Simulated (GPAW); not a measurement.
# GePd (Pm-3m) in GPAW: convergence with grid spacing (A)

Aim: find how far grid spacing (A) must go before the results for GePd settle, at PBE. This setting moves, with any that are tied to it; all else stays.

Everything below comes from runs of GPAW 26.7.0. Logs are shortened: lines on timing, memory, paths and dates and some standing lists are left out, and cuts for length are marked. The log counts tension as positive stress, the text compression.

## (1) The crystal as given

It takes space group Pm-3m (No. 221, cubic). Conventional cell: a = 3.172 Å, b = 3.172 Å, c = 3.172 Å, α = 90.00°, β = 90.00°, γ = 90.00°. Around Ge (site symmetry m-3m) lie 8 Pd at 2.75 Å. Pd (site symmetry m-3m) is surrounded by 8 Ge at 2.75 Å.

The cell was built by a generator and needn't be a form met in nature.

## (2) With grid spacing (A) 0.26

run.py

```python
from ase.dft.bandgap import bandgap
from ase.io import read, write
from gpaw import GPAW

atoms = read('GePd.xyz')

calc = GPAW(mode='fd',
            h=0.26,
            xc='PBE',
            kpts={'size': (8, 8, 8), 'gamma': True},
            occupations={'name': 'fermi-dirac', 'width': 0.05},
            nbands=20,
            convergence={'density': 1e-05, 'energy': 1e-05},
            maxiter=100,
            txt='gpaw.txt')
atoms.calc = calc
energy = atoms.get_potential_energy()
forces = atoms.get_forces()
calc.write('gs.gpw')
write('result.traj', atoms)
print(f'Energy: {energy:.6f} eV')
print('Forces (eV/A):')
print(forces.round(4))
print('Fermi level:', round(calc.get_fermi_level(), 4), 'eV')
print(f'Gap: {bandgap(calc)[0]:.4f} eV, direct: {bandgap(calc, direct=True)[0]:.4f} eV')
```

GePd.xyz

```xyz
2
Lattice="3.1716700000 0.0000000000 0.0000000000 0.0000000000 3.1716700000 0.0000000000 0.0000000000 0.0000000000 3.1716700000" Properties=species:S:1:pos:R:3 pbc="T T T"
Ge     0.0000000000      0.0000000000      0.0000000000
Pd     1.5858350000      1.5858350000      1.5858350000
```

Potentials or basis: GPAW PAW data sets (gpaw-data 1.2.1), fd.

Started as:

```bash
> OMP_NUM_THREADS=1 python run.py
```

gpaw.txt:

```text
__  _  _
 | _ |_)|_||  |
 |__||  | ||/\| - 26.7.0

Input parameters:
  mode=FD(),
  convergence={'density': 1e-05, 'energy': 1e-05},
  h=0.26,
  kpts=MonkhorstPack(size=(8, 8, 8), gamma=True),
  maxiter=100,
  nbands=20,
  occupations=Occupations(name='fermi-dirac', width=0.05),
  xc=XC(name='PBE')

Diagonalizing LCAO Hamiltonian
Converting LCAO to fd mode
   .-------.
  /|       |
 * |       |
 | |  Pd   |
 | .-------.
 |/       /
 Ge------*

Atoms  # Å, Bohr magnetons
|   | symbol |        x |        y |        z |    initial magnetic moments |
|---|--------|----------|----------|----------|-----------------------------|
| 0 |     Ge | 0.000000 | 0.000000 | 0.000000 | ( 0.0000,  0.0000,  0.0000) |
| 1 |     Pd | 1.585835 | 1.585835 | 1.585835 | ( 0.0000,  0.0000,  0.0000) |

Unit cell  # Å
| periodic |        x |        y |        z |  lengths |    angles |
|----------|----------|----------|----------|----------|-----------|
|      yes | 3.171670 | 0.000000 | 0.000000 | 3.171670 | 90.000000 |
|      yes | 0.000000 | 3.171670 | 0.000000 | 3.171670 | 90.000000 |
|      yes | 0.000000 | 0.000000 | 3.171670 | 3.171670 | 90.000000 |

Number of symmetries: 48
Symmetry operations  # r_c * U_cc + t_c -> r_c
|    | kind |            matrix            |
|----|------|------------------------------|
|  0 |  E   |  1, 0, 0,  0, 1, 0,  0, 0, 1 |
|  1 |  σ   |  1, 0, 0,  0, 1, 0,  0, 0,-1 |
|  2 |  σ   |  1, 0, 0,  0, 0, 1,  0, 1, 0 |
|  3 |  C4  |  1, 0, 0,  0, 0, 1,  0,-1, 0 |
|  4 |  C4  |  1, 0, 0,  0, 0,-1,  0, 1, 0 |
|  5 |  σ   |  1, 0, 0,  0, 0,-1,  0,-1, 0 |
|  6 |  σ   |  1, 0, 0,  0,-1, 0,  0, 0, 1 |
|  7 |  C2  |  1, 0, 0,  0,-1, 0,  0, 0,-1 |
|  8 |  σ   |  0, 1, 0,  1, 0, 0,  0, 0, 1 |
|  9 |  C2  |  0, 1, 0,  1, 0, 0,  0, 0,-1 |
| 10 |  C3  |  0, 1, 0,  0, 0, 1,  1, 0, 0 |
| 11 |  S6  |  0, 1, 0,  0, 0, 1, -1, 0, 0 |
| 12 |  S6  |  0, 1, 0,  0, 0,-1,  1, 0, 0 |
| 13 |  C3  |  0, 1, 0,  0, 0,-1, -1, 0, 0 |
| 14 |  C4  |  0, 1, 0, -1, 0, 0,  0, 0, 1 |
| 15 |  S4  |  0, 1, 0, -1, 0, 0,  0, 0,-1 |
[... 150 lines left out ...]
FastPoissonSolver using
    Stencil: 6*3+1=19 point O(h^6) finite-difference Laplacian
    FFT axes: [np.int64(0), np.int64(1), np.int64(2)]
    FST axes: []

xc functional:
  name: PBE with 2 nearest neighbor stencil
interpolation: tri-quintic # 5. degree polynomial

convergence criteria:
- Maximum integral of absolute [dens]ity change: 1e-05 electrons / valence electron
- Maximum [total energy] change in last 3 cyles: 1e-05 eV / valence electron
- Maximum integral of absolute [eigenst]ate change: 4e-08 eV^2 / valence electron
maximum number of iterations: 100

SCF iterations
|iter     | |      energy | eigst |  dens |
|---------|-|-------------|-------|-------|
|iter:   1| |  -11.163346 | +0.61 |       |
|iter:   2| |  -10.291350 | -0.68 | -0.84 |
|iter:   3| |   -9.086049 | -0.84 | -0.96 |
|iter:   4| |   -9.062722 | -1.88 | -1.60 |
|iter:   5| |   -9.046333 | -2.30 | -1.81 |
|iter:   6| |   -9.046373 | -3.04 | -2.89 |
|iter:   7| |   -9.046439c| -3.42 | -3.24 |
|iter:   8| |   -9.046483c| -3.73 | -3.86 |
|iter:   9| |   -9.046503c| -4.11 | -4.48 |
|iter:  10| |   -9.046514c| -4.38 | -4.44 |
|iter:  11| |   -9.046519c| -4.70 | -4.39 |
|iter:  12| |   -9.046522c| -4.99 | -5.04c|
|iter:  13| |   -9.046523c| -5.33 | -5.06c|
|iter:  14| |   -9.046524c| -5.66 | -5.25c|
|iter:  15| |   -9.046524c| -6.03 | -5.83c|
|iter:  16| |   -9.046524c| -6.36 | -5.76c|
|iter:  17| |   -9.046524c| -6.59 | -5.90c|
|iter:  18| |   -9.046524c| -6.97 | -5.86c|
|iter:  19| |   -9.046524c| -7.35 | -6.51c|
|iter:  20| |   -9.046524c| -7.61c| -6.43c|

Converged in 20 steps
Energy contributions relative to reference atoms: (reference = -194325.128571)

Energy contributions:
  Kinetic:           5.345706
  Coulomb:          -8.886389
  Zero:             -0.117653
  External:          0.000000
  Xc:               -5.385240
  Entropy:          -0.005897
  Spinorbit:         0.000000
  ----------------------------
  Free energy:      -9.049473
  Extrapolated:     -9.046524

dipole moment: (-10.362360, -10.362360, -10.362360)  # |e|*Ang

Fermi level: 9.612
Eigenvalues  # (at kpt = [0.000, 0.000, 0.000])
| band index |      eig [eV] | occ [0-2] |
|------------|---------------|-----------|
|          0 |       -40.785 |     2.000 |
|          1 |       -40.785 |     2.000 |
|          2 |       -40.785 |     2.000 |
|          3 |        -2.423 |     2.000 |
|          4 |         5.340 |     2.000 |
|          5 |         5.340 |     2.000 |
[... 9 lines left out ...]
|         15 |        29.060 |     0.000 |
|         16 |        29.447 |     0.000 |
|        ... |               |           |
|         19 |        29.464 |     0.000 |

No gap
No difference between direct/indirect transitions

Forces  # eV/Ang
|       x |       y |       z |
|---------|---------|---------|
| 0.00000 | 0.00000 | 0.00000 |  # Ge   0
| 0.00000 | 0.00000 | 0.00000 |  # Pd   1

# Writing to gs.gpw (mode='')
```

stdout:

```text
Energy: -9.046524 eV
Forces (eV/A):
[[0. 0. 0.]
 [0. 0. 0.]]
Fermi level: 9.6116 eV
Gap: 0.0000 eV, direct: 0.0000 eV
```

It took 23 s on 1 thread of Arm Neoverse V2, shared host; peak memory 0.16 GiB.

Results:

```
Free energy            : -9.0495 eV
Band gap on the k mesh : none (metal or under the smearing width)
```

## (3) With grid spacing (A) 0.23

run.py: that of step 2 with these lines changed.

```diff
@@ -7,3 +7,3 @@
 calc = GPAW(mode='fd',
-            h=0.26,
+            h=0.23,
             xc='PBE',
```

GePd.xyz is that of step 2.

Potentials or basis: GPAW PAW data sets (gpaw-data 1.2.1), fd.

Started as:

```bash
> OMP_NUM_THREADS=1 python run.py
```

Run time: 23 s. Hardware: 1 thread of Arm Neoverse V2, shared host; peak memory 0.16 GiB.

What came out:

```
Free energy            : -9.0495 eV
Band gap on the k mesh : none (metal or under the smearing width)
```

## (4) With grid spacing (A) 0.2

run.py: that of step 3 with these lines changed.

```diff
@@ -7,3 +7,3 @@
 calc = GPAW(mode='fd',
-            h=0.23,
+            h=0.2,
             xc='PBE',
```

GePd.xyz is that of step 3.

Started as:

```bash
> OMP_NUM_THREADS=1 python run.py
```

Wall time 43 s (1 thread of Arm Neoverse V2, shared host); peak memory 0.23 GiB.

Results (log left out):

```yaml
Free_energy: -8.9433 eV
Band_gap_on_the_k_mesh: none (metal or under the smearing width)
```

## (5) With grid spacing (A) 0.18

run.py: that of step 4 with these lines changed.

```diff
@@ -7,3 +7,3 @@
 calc = GPAW(mode='fd',
-            h=0.2,
+            h=0.18,
             xc='PBE',
```

GePd.xyz is that of step 4.

Started as:

```bash
> OMP_NUM_THREADS=1 python run.py
```

Run time: 43 s. Hardware: 1 thread of Arm Neoverse V2, shared host; peak memory 0.23 GiB.

Results (log left out):

```
Free energy            : -8.9433 eV
Band gap on the k mesh : none (metal or under the smearing width)
```

## (6) With grid spacing (A) 0.16

run.py: that of step 5 with these lines changed.

```diff
@@ -7,3 +7,3 @@
 calc = GPAW(mode='fd',
-            h=0.18,
+            h=0.16,
             xc='PBE',
```

GePd.xyz is that of step 5.

Potentials or basis: GPAW PAW data sets (gpaw-data 1.2.1), fd.

Started as:

```bash
> OMP_NUM_THREADS=1 python run.py
```

Wall time 94 s (1 thread of Arm Neoverse V2, shared host); peak memory 0.34 GiB.

The run converged. Its results:

```
Free energy            : -8.9223 eV
Band gap on the k mesh : none (metal or under the smearing width)
```

## (7) With grid spacing (A) 0.14

run.py: that of step 6 with these lines changed.

```diff
@@ -7,3 +7,3 @@
 calc = GPAW(mode='fd',
-            h=0.16,
+            h=0.14,
             xc='PBE',
```

GePd.xyz is that of step 6.

Started as:

```bash
> OMP_NUM_THREADS=1 python run.py
```

It took 2.7 min on 1 thread of Arm Neoverse V2, shared host; peak memory 0.51 GiB.

It converged, with:

| Quantity | Value |
| --- | --- |
| Free energy | -8.9157 eV |
| Band gap on the k mesh | none (metal or under the smearing width) |

## (8) With grid spacing (A) 0.12

run.py: that of step 7 with these lines changed.

```diff
@@ -7,3 +7,3 @@
 calc = GPAW(mode='fd',
-            h=0.14,
+            h=0.12,
             xc='PBE',
```

GePd.xyz is that of step 7.

Started as:

```bash
> OMP_NUM_THREADS=1 python run.py
```

Run time: 4.7 min. Hardware: 1 thread of Arm Neoverse V2, shared host; peak memory 0.74 GiB.

It converged, with:

```
Free energy            : -8.9144 eV
Band gap on the k mesh : none (metal or under the smearing width)
```

## (9) Result

| grid spacing (A) | energy less the tightest run, at zero smearing (meV/atom) | SCF cycles | CPU time (s) | peak memory (GiB) |
| --- | --- | --- | --- | --- |
| 0.26 | -67.51 | 20 | 23 | 0.16 |
| 0.23 | -67.51 | 20 | 23 | 0.16 |
| 0.2 | -14.43 | 18 | 43 | 0.23 |
| 0.18 | -14.43 | 18 | 43 | 0.23 |
| 0.16 | -3.92 | 23 | 94 | 0.34 |
| 0.14 | -0.64 | 24 | 160 | 0.51 |
| 0.12 | 0.00 | 28 | 280 | 0.74 |

Against the tightest run, the energy stays within 1 meV/atom from 0.14 on. The tightest run that finished is the yardstick and may itself not be fully converged.

Caveats: the real-space grid adds noise to forces.
